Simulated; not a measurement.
## Settings compared: RbBr

Launch command:

```bash
dft run input.yaml --threads 1 --pin off --max-ram 2560MiB --backend cpu --events-out ev --progress --plain --runs-dir out
```

input.yaml:

```yaml
crystal:
  lattice:
    - [3.809267, 0.0, 0.0]
    - [0.0, 3.809267, 0.0]
    - [0.0, 0.0, 3.809267]
  atoms:
    - { symbol: Rb, position: [0.0, 0.0, 0.0] }
    - { symbol: Br, position: [0.5, 0.5, 0.5] }
  symmetry: { tolerance: 0.0003 }
kpoints:
  mp_grid: { grid: [5, 5, 5], shift: [0, 0, 0] }
magnetization:
  spin_polarized: false
scf:
  occupations: { method: gaussian, width: 0.0902 }
hamiltonian:
  pseudopotentials: { kind: paw }
  xc: r2scan
basis:
  ecutwfc: 500
output:
  forces: true
  stress: true
  eigenvalues: true
```

Origin of the cell: a known structure type with other elements, at an estimated volume, so it need not be a known compound.

Output of this run (shortened):

```
Pseudopotentials: kind: paw
Pseudopotential: Rb, paw, valence charge 9, recommended cutoff 500 eV (meta_gga), Rb.paw
Pseudopotential: Br, paw, valence charge 7, recommended cutoff 500 eV (meta_gga), Br.paw
Functional definition: r2SCAN
  exchange = r2scan_x(k0 = k0, k1 = k1, a1 = a1)
  correlation = r2scan_c
Crystal: 2 atoms, lattice volume = 55.274 Å³
Basis set: ecut = 500 eV, 1365 PW (Γ), exchange–correlation on 120×120×120 points (64 copies of the dense FFT grid, shifted against one another)
Bands: 12, of which v1, the nominal top of the filled ones, is band 8 counted from 1 (7 counted from 0)
Symmetry: 48 space group operations
Space group: Pm-3m (ITA 221), of the structure as read, at distance tolerance 1.1e-3 Å
[… 7 lines left out …]
Initial density: superposition of atomic densities (neutral atoms: chi_scale 0, normalization atom), corrected by the library's trained network
Functional: x = r2scan, c = r2scan; τ floored in thin density (d = 2e-4 eV/Å³)
SCF iter   1: F=—  HF=-6074.483687 eV  Δρ=3.19e-3  dr2=3.84e-3  dr2_τ=5.12e-3
SCF iter   2: F=—  HF=-6074.505867 eV  Δρ=1.72e-3  dr2=5.41e-4  dr2_τ=1.29e-4
SCF iter   3: F=—  HF=-6074.506080 eV  Δρ=4.40e-4  dr2=3.52e-5  dr2_τ=5.63e-6
SCF iter   4: F=—  HF=-6074.506104 eV  Δρ=2.21e-5  dr2=2.37e-7  dr2_τ=4.31e-8
SCF iter   5: F=-6074.506104 eV  HF=-6074.506104 eV  Δρ=5.04e-6  dr2=7.25e-9  dr2_τ=1.73e-9
SCF iter   6: F=-6074.506104 eV  HF=-6074.506104 eV  Δρ=1.09e-6  dr2=3.98e-10  dr2_τ=3.13e-11
SCF 1 converged in 6 iterations: F = -6074.506104 eV  dr2 = 3.98e-10
SCF converged after 6 iterations
Free energy (F): -6074.506104 eV
Harris-Foulkes:  -6074.506104 eV  (|F-HF|=1.32e-10)
Internal energy: -6074.506104 eV  (E = F + TS)
E sigma→0 (E₀):  -6074.506104 eV
Fermi energy:    7.462048 eV
--- Per-component energies (eV) ---
  E_band       = -65.366927
  E_kinetic    = 332.378440
  E_local      = -618.352802  (includes V_loc(G=0)·N_el)
  E_nonlocal   = 242.791524
  E_hartree    = 140.795283
  E_xc         = -378.696765
  E_vxc        = -269.310169  (∫ρ·V_xc dr)
  E_paw        = -4904.981632  (= ΣΔE_a)
  E_vpaw       = -48.109389  (= ΣTr[D̂ρ^β])
  E_aug_tail   = -0.000001  (compensation charges beyond the density's cutoff)
  E_vtau       = 13.644752  (kinetic-family band-sum trace: ∫τ·v_τ [+ j·A + Jᵃ·Aᵃ] dr)
  E_ewald      = -888.135029
  E_core_change = -0.305121  (= ΣΔE_core)
  E_smearing   = -0.000000  (= −TS)
  Σ components = -6074.506104   (vs F -6074.506104, Δ=0.00e0)
--- Forces (eV/Å), atoms counted from 1 ---
  atom   1  Rb    -0.000000     0.000000    -0.000000
  atom   2  Br     0.000000     0.000000    -0.000000
  max |Σ_I F_I| component: 0.0 eV/Å
--- Stress (GPa, compression-positive) ---
        7.604089      -0.000000       0.000000
        0.000000       7.604089      -0.000000
        0.000000      -0.000000       7.604089
  P = ⅓ Tr σ = 7.6041 GPa (76.041 kbar)
```

The same input was run again with these changes:

1. `scf.algorithm` default → density_mixing; `scf.occupations.width` 0.0902 → default; `scf.occupations.method` gaussian → tetrahedron_uncorrected; `basis.ecutwfc` 500 → "700 eV"
2. `scf.convergence.dr2_threshold` default → 1.0e-11
3. `kpoints.mp_grid.grid` [5, 5, 5] → [2, 2, 2]; typed moments: none
4. `scf.algorithm` default → density_mixing; `basis.ecutwfc` 500 → "500 eV"; `kpoints.mp_grid.grid` [5, 5, 5] → [3, 3, 3]

| run | end | SCF iterations | P (GPa) | max force component (eV/Å) | moment (μB) | ΔE(σ→0) (meV/atom) |
| --- | --- | --- | --- | --- | --- | --- |
| base | converged | 6 | 7.60 | 0.000 | – | 0 |
| 1 | converged | 6 | 7.60 | 0.000 | – | -1.90 |
| 2 | converged | 8 | 7.60 | 0.000 | – | 0.00 |
| 3 | converged | 6 | 9.86 | 0.000 | – | 176.98 |
| 4 | converged | 6 | 7.84 | 0.000 | – | 16.18 |

Energies are compared only where functional, datasets, charge and starting cell are the same.

Not properties of the system: run 3 (too coarse or loose: `kpoints.mp_grid.grid` = [2, 2, 2]), run 4 (too coarse or loose: `kpoints.mp_grid.grid` = [3, 3, 3]).

The base run ran for 1.2 s of wall time on 1 CPU thread(s) of a shared host, from the program's own first density.
